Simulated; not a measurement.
A trial cell of Ge₅Pt, before relaxation:

Space group P4/mmm (No. 123). a = 4.235 Å, b = 4.235 Å, c = 5.990 Å, α = 90.00°, β = 90.00°, γ = 90.00°
```tsv
atom	site	symmetry	x	y	z
Ge	1d	4/mmm	0.5000	0.5000	0.5000
Ge	4i	2mm.	0.0000	0.5000	0.2600
Pt	1a	4/mmm	0.0000	0.0000	0.0000
```

Theory: DFT PBE, scalar-relativistic, plane waves, PAW. Cutoff 420 eV, Gaussian smearing, Γ-centred meshes. Cell and atoms relax first on a coarse mesh, the cell is then made exact in the group found at 0.06 to 0.08 Å, and last on a converged mesh; the steps can't lower the symmetry of their start. No spin polarisation.

A guess keeps its type if space group and coordination stay and the shape of the cell changes little (axis ratios within about 15 %, angles within 6°); the volume may change.

Question: Does this structure survive the relaxation?

Answer: It keeps its type. The symmetry stays P4/mmm (No. 123). The volume per atom grows by 13.6 %, from 17.9 to 20.3 Å³. The shortest distance goes from 2.56 Å (Ge–Ge) to 2.65 Å (Ge–Pt). The ratio c/a of the conventional cell changes by a factor of 1.00. Counting neighbours within 15 % of an atom's shortest distance, the start has Ge 5/8, Pt 8 and the end Ge 5/8, Pt 8.

The last run used an 8×8×6 mesh (in the run's order of axes) for its 6-atom cell and Gaussian smearing of 0.10 eV. Spin–orbit coupling, which can matter for Pt, is left out. A structure relaxed within its symmetry needn't be a true minimum. Another cell of the same search, in P-3m1, lies 104 meV/atom lower, so this cell isn't the stable form at this level.

In counts of neighbours, a slash parts the counts of unlike sites.

Cost: 3 of the runs behind this (PBE cell relaxation; inputs of 6 to 12 atoms) took 36 s to 10 min of wall time each, on one thread of Arm Neoverse V2. Launch command: `dft run input.yaml --threads 1 --pin off --max-ram 2560MiB --backend cpu --events-out ev --progress --plain --runs-dir out`. The hosts were shared, and the program was a development build.
